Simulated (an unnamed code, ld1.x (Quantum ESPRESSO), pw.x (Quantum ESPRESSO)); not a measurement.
# Equation-of-state test of one PAW potential (ruthenium)

```json
{"Element": "Ru (Z = 44)", "Generator": "ld1.x (Quantum ESPRESSO) 7.5", "Type": "PAW", "Functional": "PBE", "Relativity": "scalar-relativistic", "Frozen core": "[Kr]", "Valence charge": "8", "Reference configuration": "4d7 5s0.5 5p0 (charge +0.5)", "Partial waves": "5s (bound): rcut 2.20, rcutus 2.55 bohr; 5s channel at -0.05 Ry: rcut 2.20, rcutus 2.55 bohr; 5p (bound, empty): rcut 2.75, rcutus 3.30 bohr; 5p channel at 0.8 Ry: rcut 2.75, rcutus 3.30 bohr; 4d (bound): rcut 1.40, rcutus 1.75 bohr; 4d channel at 2.35 Ry: rcut 1.40, rcutus 1.75 bohr", "Local potential": "all-electron potential smoothed inside 2.55 bohr (lloc = -1)", "Core correction": "none", "Augmentation charge": "PSQ, radius 1.55 bohr"}
```

Atomic tests: cutoffs needed: 35 Ry and 55 Ry (the cutoffs (Ry, on a coarse ladder) from which the occupation-weighted sum of valence levels, in a spherical-Bessel basis at the reference potential, stays within 10 and 1 mRy of its value at 400 Ry); ghost test: no extra level below or beside the all-electron valence levels (s, p, d, f tested) (spherical-Bessel basis up to 400 Ry, 20 bohr box); largest excitation error: -372 meV (all-electron minus pseudo) for 4d5 5s0 5p0, out of 7 test configurations.

Crystal test: fcc Ru in pw.x 7.5, no spin, 15³ k-points, Fermi–Dirac smearing 0.01 Ry, cutoffs 70/560 Ry. The lattice is a test structure that the element need not adopt, and mesh and smearing are coarse.

pw.x input:

```
&control
  calculation='scf', prefix='x', pseudo_dir='./', outdir='./tmp', tstress=.true., disk_io='none'
/
&system
  ibrav=0, nat=1, ntyp=1, ecutwfc=70, ecutrho=560, nbnd=11,
  occupations='smearing', smearing='fd', degauss=0.01
/
&electrons
  conv_thr=1e-09, mixing_beta=0.4, electron_maxstep=70
/
ATOMIC_SPECIES
Ru 1.0 Ru.UPF
CELL_PARAMETERS angstrom
  0.00000000 1.90442183 1.90442183
  1.90442183 0.00000000 1.90442183
  1.90442183 1.90442183 0.00000000
ATOMIC_POSITIONS crystal
Ru 0.0000 0.0000 0.0000
K_POINTS automatic
15 15 15 0 0 0
```

```bash
pw.x < Ru.scf.in > Ru.scf.out
```

Task: How does the run end?

Result: It converges; the pressure is 4.27 GPa against 0.83 GPa from all-electron LAPW. The largest radius (3.30 bohr) exceeds half the bond length (2.54 bohr), so the spheres overlap, which is one possible source of error among others. The log shows:

```
     unit-cell volume          =      93.2215 (a.u.)^3
     number of electrons       =         8.00
     number of Kohn-Sham states=           11
     kinetic-energy cutoff     =      70.0000  Ry
     charge density cutoff     =     560.0000  Ry
     scf convergence threshold =      1.0E-09
     Exchange-correlation= SLA  PW   PBX  PBC
     number of k points=   120  Fermi-Dirac smearing, width (Ry)=  0.0100
     iteration #  1     ecut=    70.00 Ry     beta= 0.40
     total energy              =    -289.77236277 Ry
     estimated scf accuracy    <       0.41361386 Ry
     iteration #  2     ecut=    70.00 Ry     beta= 0.40
     total energy              =    -289.81186659 Ry
     estimated scf accuracy    <       0.01944296 Ry
     iteration #  3     ecut=    70.00 Ry     beta= 0.40
     total energy              =    -289.81995925 Ry
     estimated scf accuracy    <       0.00143315 Ry
     iteration #  4     ecut=    70.00 Ry     beta= 0.40
     total energy              =    -289.81765039 Ry
     estimated scf accuracy    <       0.00662435 Ry
     [... 2 iterations left out ...]
     iteration #  7     ecut=    70.00 Ry     beta= 0.40
     total energy              =    -289.81854639 Ry
     estimated scf accuracy    <       0.00000033 Ry
     iteration #  8     ecut=    70.00 Ry     beta= 0.40
     total energy              =    -289.81854634 Ry
     estimated scf accuracy    <       0.00000011 Ry
     iteration #  9     ecut=    70.00 Ry     beta= 0.40
     total energy              =    -289.81854634 Ry
     estimated scf accuracy    <          9.3E-09 Ry
     iteration # 10     ecut=    70.00 Ry     beta= 0.40
     the Fermi energy is    16.1844 ev
!    total energy              =    -289.81854634 Ry
     estimated scf accuracy    <          4.5E-10 Ry
     smearing contrib. (-TS)   =      -0.00476082 Ry
     convergence has been achieved in  10 iterations
          total   stress  (Ry/bohr**3)                   (kbar)     P=       42.66
     Message from routine punch:
     Nothing written, as per user request (disk_io='none')
```

Run time: one of the runs behind this took 2.2 s of wall time on one thread of Arm Neoverse V1. The machine was shared with other jobs.
